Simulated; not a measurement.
# K2ZnH4I4O14 — K-39 nuclear quadrupole resonance

Cell: a diffraction structure from the COD whose atoms were relaxed with PBE, the cell held.

Space group C2 (No. 5); a = 13.8044, b = 7.7285, c = 8.2860 Å, β = 126.57°.

```csv
site,Wyckoff,site symmetry,x,y,z
K1,2a,2,0.5000,0.9997,0.0000
K2,2a,2,0.5000,0.5240,0.0000
Zn,2b,2,0.5000,0.4582,0.5000
H4,4c,1,0.4525,0.1244,0.3718
H6,4c,1,0.4509,0.7879,0.5290
I8,4c,1,0.2401,0.7675,0.9869
I10,4c,1,0.7765,0.7800,0.5172
O12,4c,1,0.3190,0.7580,0.8705
O14,4c,1,0.3405,0.2648,0.7848
O16,4c,1,0.6398,0.0770,0.8645
O18,4c,1,0.6307,0.8817,0.4138
O20,4c,1,0.8580,0.9794,0.5349
O22,4c,1,0.1250,0.9347,0.8317
O24,2b,2,0.5000,0.7175,0.5000
O25,2b,2,0.5000,0.1931,0.5000
```

One atom of each set is listed; the run and its k-mesh use a cell of 25 atoms with edges of 7.91, 7.91, 8.29 Å.

The numbers come from a DFT calculation (PBE, plane waves and PAW, scalar-relativistic, 420 eV cutoff, Γ-centred 3×3×3 k-points, fixed occupations).

K-39: I = 3/2, Q = 60.30 mb (year-2017 value). Static lattice, zero field.

Task: At which frequencies do the K-39 NQR lines lie?

Result: For I = 3/2 there is one line, ν = (|C_Q|/2)(1 + η²/3)^½.

```json
{"site": "K1", "atoms": "1", "V_zz (10²¹ V/m²)": "-1.45", "C_Q (MHz)": "-2.11", "η": "0.01", "line frequencies (MHz)": "1.06"}
{"site": "K2", "atoms": "1", "V_zz (10²¹ V/m²)": "-1.61", "C_Q (MHz)": "-2.35", "η": "0.61", "line frequencies (MHz)": "1.25"}
```

Task: And for K-41 (I = 3/2, Q = 73.40 mb) on K2?

Result: C_Q scales with Q to -2.86 MHz, with lines at 1.52 MHz.

Time and hardware: the run behind this (25 atoms in its input) took 7.2 min (wall time) on one thread of Intel Xeon 6975P-C (Granite Rapids). Launch command: `dft run input.yaml --threads 1 --pin off --max-ram 3072MiB --backend cpu --events-out ev --progress --plain --runs-dir out`. The host was shared, so the time is rough. The program was a development build.
